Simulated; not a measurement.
# NaGdS2 (NaFeO2 type): which electronic and magnetic state is lowest

An exercise on one series of results from a longer session: the logs are not shown, and one member is left open.

Program: an electronic-structure code. Level of theory: DFT PBE, scalar-relativistic, plane waves, PAW. These are calculated values, not measurements.

## Starting point

The structure is trigonal, space group R-3m (No. 166). Conventional cell: a = 4.036 Å, b = 4.036 Å, c = 20.024 Å, α = 90.00°, β = 90.00°, γ = 120.00°. Around Na (site symmetry -3m) lie 6 S at 2.95 Å. Gd (site symmetry -3m) is surrounded by 6 S at 2.78 Å. S (site symmetry 3m) is surrounded by 3 Gd at 2.78 Å and 3 Na at 2.95 Å.

Coordinates:

```
Na Gd S
1.0
     2.01779    1.16497    6.67475
    -2.01779    1.16497    6.67475
     0.00000   -2.32994    6.67475
Na Gd S
1 1 2
Cartesian
  0.0000 0.0000 10.0121
  0.0000 0.0000 0.0000
  0.0000 0.0000 5.1534
  0.0000 0.0000 14.8708
```

An earlier run at PBE left this cell at 23.535 Å³/atom and -0.01 GPa (10×10×10 mesh), mesh gap 1.75 eV, spin moments in the atoms' spheres Gd 6.90 μB.

Set-up of the first run:

The input, input.yaml:

```yaml
crystal:
  lattice:
    - [2.0177879617, 1.1649704229, 6.6747466153]
    - [-2.0177879617, 1.1649704229, 6.6747466153]
    - [0.0, -2.3299408457, 6.6747466153]
  atoms:
    - { symbol: Na, position: [0.5, 0.5, 0.5] }
    - { symbol: Gd, position: [0.0, 0.0, 0.0] }
    - { symbol: S, position: [0.2573576169, 0.2573576169, 0.2573576169] }
    - { symbol: S, position: [0.7426423831, 0.7426423831, 0.7426423831] }
basis:
  ecutwfc: 420
  ecutrho_ratio: 4
kpoints:
  mp_grid: { grid: [10, 10, 10] }
hamiltonian:
  xc: pbe
scf:
  occupations: { method: gaussian, width: 0.05 }
output:
  forces: true
  stress: true
  eigenvalues: true
```

On the command line:

```console
dft run input.yaml --threads 2 --pin off --max-ram 2662MiB --backend cpu --events-out ev --progress --plain --runs-dir out
```

Steps of the session up to this table: No spin polarisation; Antiferromagnetic, doubled cell, propagation vector (0, 0, 1/2); Antiferromagnetic, doubled cell, propagation vector (0, 1/2, 1/2); Antiferromagnetic, doubled cell, propagation vector (1/2, 1/2, 1/2); Small parallel starting moments.

One table of the session follows, with a row left open; its other results are not shown here.

It belongs to the step «The magnetic starts side by side». 

```
                                                              start  from the base state (meV/atom)  gap (eV)  pressure (GPa)
                                                      ferromagnetic                             0.0      1.75           -0.01
                                               no spin polarisation                          1969.2     metal           -0.84
    antiferromagnetic, doubled cell, propagation vector (0, 0, 1/2)                               ?         ?               ?
  antiferromagnetic, doubled cell, propagation vector (0, 1/2, 1/2)                            -1.2      1.97           -0.03
antiferromagnetic, doubled cell, propagation vector (1/2, 1/2, 1/2)                             0.0      1.81           -0.01
                                    small parallel starting moments                             0.0      1.75           -0.01
```

**Question.** Estimate the row for antiferromagnetic, doubled cell, propagation vector (0, 0, 1/2).

As computed: from the base state (meV/atom): -1.2; gap (eV): 1.95; pressure (GPa): -0.03.

Propagation vectors are in units of the typed cell's reciprocal vectors.

Caveats from the session: Only a few orders and starts were tried, so a lower state isn't excluded. Warnings in the runs' records: given moment on shells.

Wall-clock times, where recorded: PBE single point (5 runs, 4 to 8 atoms), 30 s to 3.4 min each; PBE cell relaxation (4 atoms), 4.2 min. They ran on 2 threads of Arm Neoverse N1. Each time covers all that its run computed. The hosts were shared, so the times are rough. The program was a development build.
